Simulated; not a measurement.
## What DFT gives for GaCuTe₂

```
CELL_PARAMETERS angstrom
0.00000 5.99962 0.00000
5.99962 0.00000 0.00000
2.99981 2.99981 -5.92533
ATOMIC_POSITIONS crystal
Te 0.37500 0.37500 0.75000
Te 0.62500 0.12500 0.25000
Te 0.87500 0.87500 0.75000
Te 0.12500 0.62500 0.25000
Cu 0.00000 0.00000 0.00000
Cu 0.75000 0.25000 0.50000
Ga 0.50000 0.50000 0.00000
Ga 0.25000 0.75000 0.50000
```

Single point with PBE, no spin polarisation. Cutoff 420 eV, PAW datasets, 5×5×5 Γ-centred k mesh, gaussian filling (width 0.0428 eV).

Problem. Where is the largest force?

Solution. The largest is on Te1 (and as large on other atoms): 0.72 eV/Å, components (-0.72, 0.00, 0.00). It makes 55° with the line to a nearest neighbour, Cu5 at 2.59 Å.

Problem. Metal or insulator? Give the gap.

Solution. The gap is 0.58 eV, direct at the points sampled.

Problem. Which element gives electrons and which takes them?

Solution. Bader charges in e: Ga +0.62, Cu +0.16, Te -0.39. In the mean Ga gives up most and Te takes most.

Problem. Is the cell too large or too small?

Solution. The pressure is 3.5 GPa (compression positive), so with the atoms held at these fractions the cell would first expand.

Origin: a known structure type with other elements, at an estimated volume, so it need not be a known compound. Caveats: no spin-orbit coupling, which can shift this gap by tenths of an eV.

The run behind this (8 atoms in its input) needed 2 min of wall time on one thread (processor not recorded). The program was a development build.
